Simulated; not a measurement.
**Rb₂SnBr₆: relaxation**

input.yaml:

```yaml
crystal:
  lattice:
    - [0.0, 5.512232, 5.512232]
    - [5.512232, 0.0, 5.512232]
    - [5.512232, 5.512232, 0.0]
  atoms:
    - { symbol: Br, position: [0.75, 0.25, 0.25] }
    - { symbol: Br, position: [0.25, 0.75, 0.25] }
    - { symbol: Br, position: [0.25, 0.75, 0.75] }
    - { symbol: Br, position: [0.75, 0.25, 0.75] }
    - { symbol: Br, position: [0.25, 0.25, 0.75] }
    - { symbol: Br, position: [0.75, 0.75, 0.25] }
    - { symbol: Rb, position: [0.25, 0.25, 0.25] }
    - { symbol: Rb, position: [0.75, 0.75, 0.75] }
    - { symbol: Sn, position: [0.0, 0.0, 0.0] }
  symmetry: { tolerance: 0.0003 }
kpoints:
  mp_grid: { grid: [4, 4, 4], shift: [0, 0, 0] }
magnetization:
  spin_polarized: false
scf:
  occupations: { method: fermi_dirac }
  lower_state_search: "off"
hamiltonian:
  pseudopotentials: { kind: paw }
  xc: r2scan
basis:
  ecutwfc: 500
  fft_grid_basis: typed
relax:
  max_steps: 40
  cell: { p_target: 0.0 }
output:
  forces: true
  stress: true
  eigenvalues: true
  bader: true
  populations: true
  elf: true
  write_potential: true
  volumetric_format: npy
  dos:
    e_range: [-12, 8]
    de: 0.05
    projected: { site_lists: { Br: [Br], Rb: [Rb], Sn: [Sn] } }
checkpoint:
  read: saved_state
```

Launch command:

```bash
dft run input.yaml --threads 2 --pin off --max-ram 3584MiB --backend cpu --events-out ev --progress --plain --runs-dir out
```

Origin of the cell: a known structure type with other elements, at an estimated volume, so it need not be a known compound.

The smearing width isn't typed, so it takes its default of 0.1 eV.

The saved state is a converged single point of the same cell.

Steps («new basis» is an SCF on plane waves selected anew at the same cell):

```csv
step,ΔF (meV/atom),max force component (eV/Å),P (GPa),volume (Å³),SCF iterations,step was
1,0.0,0.913,-2.71,334.98,5,accepted
2,-44.2,0.016,-0.54,328.45,6,accepted
3,-47.4,0.020,-0.22,318.14,6,accepted
4,-48.1,0.010,0.03,310.04,7,accepted
5,-48.1,0.002,0.00,311.44,6,accepted
6,-47.8,0.002,0.00,311.44,5,new basis
```

Step 1, with forces in eV/Å:

```xyz
9
Lattice="0.000 5.512 5.512 5.512 0.000 5.512 5.512 5.512 0.000" Properties=species:S:1:pos:R:3:forces:R:3 pbc="T T T" step=1
Br    2.756    5.512    5.512   -0.913    0.000    0.000
Br    5.512    2.756    5.512    0.000   -0.913    0.000
Br    8.268    5.512    5.512    0.913    0.000    0.000
Br    5.512    8.268    5.512    0.000    0.913    0.000
Br    5.512    5.512    2.756    0.000    0.000   -0.913
Br    5.512    5.512    8.268    0.000    0.000    0.913
Rb    2.756    2.756    2.756    0.000    0.000    0.000
Rb    8.268    8.268    8.268    0.000    0.000    0.000
Sn    0.000    0.000    0.000    0.000    0.000    0.000
```

Step 2, with forces in eV/Å:

```xyz
9
Lattice="0.000 5.476 5.476 5.476 0.000 5.476 5.476 5.476 0.000" Properties=species:S:1:pos:R:3:forces:R:3 pbc="T T T" step=2
Br    2.628    5.476    5.476    0.016    0.000    0.000
Br    5.476    2.628    5.476    0.000    0.016    0.000
Br    8.325    5.476    5.476   -0.016    0.000    0.000
Br    5.476    8.325    5.476    0.000   -0.016    0.000
Br    5.476    5.476    2.628    0.000    0.000    0.016
Br    5.476    5.476    8.325    0.000    0.000   -0.016
Rb    2.738    2.738    2.738    0.000    0.000    0.000
Rb    8.214    8.214    8.214    0.000    0.000    0.000
Sn    0.000    0.000    0.000    0.000    0.000    0.000
```

Step 3, with forces in eV/Å:

```xyz
9
Lattice="0.000 5.418 5.418 5.418 0.000 5.418 5.418 5.418 0.000" Properties=species:S:1:pos:R:3:forces:R:3 pbc="T T T" step=3
Br    2.623    5.418    5.418    0.020    0.000    0.000
Br    5.418    2.623    5.418    0.000    0.020    0.000
Br    8.213    5.418    5.418   -0.020    0.000    0.000
Br    5.418    8.213    5.418    0.000   -0.020    0.000
Br    5.418    5.418    2.623    0.000    0.000    0.020
Br    5.418    5.418    8.213    0.000    0.000   -0.020
Rb    2.709    2.709    2.709    0.000    0.000    0.000
Rb    8.127    8.127    8.127    0.000    0.000    0.000
Sn    0.000    0.000    0.000    0.000    0.000    0.000
```

Step 6, with forces in eV/Å:

```xyz
9
Lattice="0.000 5.380 5.380 5.380 0.000 5.380 5.380 5.380 0.000" Properties=species:S:1:pos:R:3:forces:R:3 pbc="T T T" step=6
Br    2.622    5.380    5.380    0.002    0.000    0.000
Br    5.380    2.622    5.380    0.000    0.002    0.000
Br    8.138    5.380    5.380   -0.002    0.000    0.000
Br    5.380    8.138    5.380    0.000   -0.002    0.000
Br    5.380    5.380    2.622    0.000    0.000    0.002
Br    5.380    5.380    8.138    0.000    0.000   -0.002
Rb    2.690    2.690    2.690    0.000    0.000    0.000
Rb    8.070    8.070    8.070    0.000    0.000    0.000
Sn    0.000    0.000    0.000    0.000    0.000    0.000
```

| Quantity | Value |
| --- | --- |
| Free energy lowered by | 47.8 meV/atom |
| Volume change | -7.03 % |
| Final pressure | 0.00 GPa |
| Relaxation steps listed | 6 |
| Formation energy (elements under the same functional, gases as molecules, uncorrected) | -1.396 eV/atom |
| Gap on the mesh | 1.69 eV |

Caveats: the relaxation held the start's symmetry, so the end may be a saddle point.

It ran for 84 s on 2 threads of Arm Neoverse V2, with other jobs on the host, peak memory 1.6 GiB, from a saved density.
